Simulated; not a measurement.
Cost of a DFT run on ThGeO4

```yaml
crystal:
  lattice:
    - [-3.5661426595, 3.5661426595, 3.2253121508]
    - [3.5661426595, -3.5661426595, 3.2253121508]
    - [3.5661426595, 3.5661426595, -3.2253121508]
  atoms:
    - { symbol: Th, position: [0.0, 0.0, 0.0] }
    - { symbol: Th, position: [0.75, 0.25, 0.5] }
    - { symbol: Ge, position: [0.5, 0.5, 0.0] }
    - { symbol: Ge, position: [0.25, 0.75, 0.5] }
    - { symbol: O, position: [0.5051433612, 0.3216785238, 0.1834648374] }
    - { symbol: O, position: [0.0716785238, 0.3882136864, 0.3165351626] }
    - { symbol: O, position: [0.1382136864, 0.3216785238, 0.8165351626] }
    - { symbol: O, position: [0.0716785238, 0.7551433612, 0.6834648374] }
    - { symbol: O, position: [0.2448566388, 0.9283214762, 0.3165351626] }
    - { symbol: O, position: [0.6783214762, 0.4948566388, 0.8165351626] }
    - { symbol: O, position: [0.6117863136, 0.9283214762, 0.6834648374] }
    - { symbol: O, position: [0.6783214762, 0.8617863136, 0.1834648374] }
kpoints:
  mp_grid: { grid: [5, 5, 5] }
scf:
  occupations: { method: fermi_dirac, width: 0.02 }
hamiltonian:
  xc: pbe
  pseudopotentials: { kind: paw }
output:
  forces: true
  stress: true
  populations: true
  efg:
    quadrupole_moments_barn: { Ge: -0.196, O: -0.02558 }
    contact_densities: true
```

```sh
dft run input.yaml --threads 1 --pin off --max-ram 3072MiB --backend cpu --events-out ev --progress --plain --runs-dir out
```

It runs on 1 thread of Arm Neoverse V1 (aarch64; 8 cores open to the job, memory cap 3.0 GiB, no GPU), a shared host with a load of 0.5 a core.

(1) Estimate the wall time and the peak memory.

## Answers

(1) About 19 s of wall time (19 s of CPU time) and 0.62 GiB. The run holds 100 valence electrons in 62 bands, about 3175 plane waves a k-point and 18 irreducible k-points, and took 7 SCF iterations. Times on a shared host vary by tens of per cent.
